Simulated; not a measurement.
A crystal relaxed with r2SCAN has space group I4/mmm (No. 139) and a = 6.146 Å, c = 12.258 Å.

```json
{"atom": "Xx", "site": "4d", "x": "0.0000", "y": "0.5000", "z": "0.2500"}
{"atom": "Te", "site": "4c", "x": "0.0000", "y": "0.5000", "z": "0.0000"}
{"atom": "Xx", "site": "2a", "x": "0.0000", "y": "0.0000", "z": "0.0000"}
{"atom": "Te", "site": "4e", "x": "0.5000", "y": "0.5000", "z": "0.2599"}
{"atom": "Pb", "site": "2b", "x": "0.5000", "y": "0.5000", "z": "0.0000"}
```

With r2SCAN the gap is 0.21 eV and direct, at X. With HSE06 the gap is 0.49 eV and direct, at X. With PBE the gap is 0.29 eV and direct, at X. Meshes: r2SCAN 6×6×6, HSE06 4×4×4, PBE 6×6×6.

Question: Which element is Xx?
A. Sn
B. Ge
C. Si
D. C

Answer: B. Xx is Ge: an ordered 8-atom cell of Ge3Te4Pb on the rocksalt lattice (I4/mmm). Around Ge lie 6 Te at 3.06–3.08 Å; around Te lie 4 Ge at 3.06–3.07 Å and 2 Pb at 3.07 Å; around Ge lie 6 Te at 2.94–3.07 Å; around Te lie 5 Ge at 2.94–3.08 Å and 1 Pb at 3.19 Å; around Pb lie 6 Te at 3.07–3.19 Å.

No spin polarisation. The prototype was imposed, so other structures may be more stable.

Spin-orbit coupling is left out; in compounds of Pb, Bi, Tl or Hg it can lower a gap by up to about 1 eV, split its edges or invert the bands.
